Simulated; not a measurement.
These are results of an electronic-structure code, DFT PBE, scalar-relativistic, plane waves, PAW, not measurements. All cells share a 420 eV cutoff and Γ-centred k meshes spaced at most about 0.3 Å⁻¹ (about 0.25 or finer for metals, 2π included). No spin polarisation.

All energies are static (0 K, no zero-point motion).

Compare these two cells of LaH3, each relaxed at this level.

1.

Space group P6_3/mmc (No. 194). a = 3.988 Å, b = 3.988 Å, c = 7.158 Å, α = 90.00°, β = 90.00°, γ = 120.00°
```csv
atom,site,symmetry,x,y,z
La,2c,-6m2,0.3333,0.6667,0.2500
H,2b,-6m2,0.0000,0.0000,0.2500
H,4f,3m.,0.3333,0.6667,0.5958
```

2.

Space group Fm-3m (No. 225). a = 5.569 Å, b = 5.569 Å, c = 5.569 Å, α = 90.00°, β = 90.00°, γ = 90.00°
| atom | site | symmetry | x | y | z |
| --- | --- | --- | --- | --- | --- |
| La | 4a | m-3m | 0.0000 | 0.0000 | 0.0000 |
| H | 8c | -43m | 0.2500 | 0.7500 | 0.7500 |
| H | 4b | m-3m | 0.5000 | 0.0000 | 0.0000 |

Problem. Which would you expect to be lower, and how large is the difference?

Solution. Cell 2 is lower, by 6 meV/atom. Cell 1 has the anti-Na3As type, space group P6_3/mmc (No. 194), 12.3 Å³/atom and a gap of 0.57 eV on its mesh; cell 2 has the BiF3 (D0_3) type, space group Fm-3m (No. 225), 10.8 Å³/atom and no gap. Counting H atoms around La (those within 1.25 times the shortest such distance or 1.15 times the sum of covalent radii, 1.27 where that leaves under three; a plus sign parts nearer from farther groups), cell 1 has La 11 and cell 2 has La 8+6. The denser one is the lower, and pressure would at first widen the difference. In cell 1, around La lie 3 H at 2.30 Å and 8 H at 2.48–2.55 Å; H on a site of symmetry -6m2 is surrounded by 3 La at 2.30 Å and 6 H at 2.55 Å; H on a site of symmetry 3m is surrounded by 1 H at 2.21 Å, 4 La at 2.48–2.55 Å and 6 H at 2.55–2.68 Å. In cell 2, around La lie 8 H at 2.41 Å and 6 H at 2.78 Å; H on a site of symmetry -43m is surrounded by 4 H at 2.41 Å, 4 La at 2.41 Å and 6 H at 2.78 Å; H on a site of symmetry m-3m is surrounded by 8 H at 2.41 Å and 6 La at 2.78 Å. Origin: cell 1, invented; cell 2, reached from a Materials Project cell, among other starts.

For metals, differences of a few meV/atom aren't resolved. Kohn–Sham gaps at this level usually fall short of measured ones. The zero gap of Fm-3m may come from the functional, which often closes small gaps. With hydrogen, zero-point motion can shift such differences by 10 meV/atom or more. Cells relaxed within their symmetry can be saddle points.
